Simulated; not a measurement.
Method: DFT PBE, scalar-relativistic, plane waves, PAW. Settings: cutoff 420 eV, Γ-centred meshes spaced at most about 0.3 Å⁻¹, and about 0.25 Å⁻¹ or finer for metals (2π included), Gaussian smearing. Spin is collinear in cells that carry moments; the others ran without spin or lost their moments.

Formation energies are uncorrected and refer to the elements' standard structures at the same level.

Temperature and zero-point effects are left out. Spin–orbit coupling, which can matter for Os, is left out. Another magnetic order may lie lower.

Other known phases may be missing.

Q: Which compounds of Cs and Os are stable? The compositions tried were Cs3Os, Cs2Os, CsOs, CsOs2, CsOs3.

A: Not one of these. All lie above the elements, the nearest, Cs3Os, by 1.300 eV/atom.
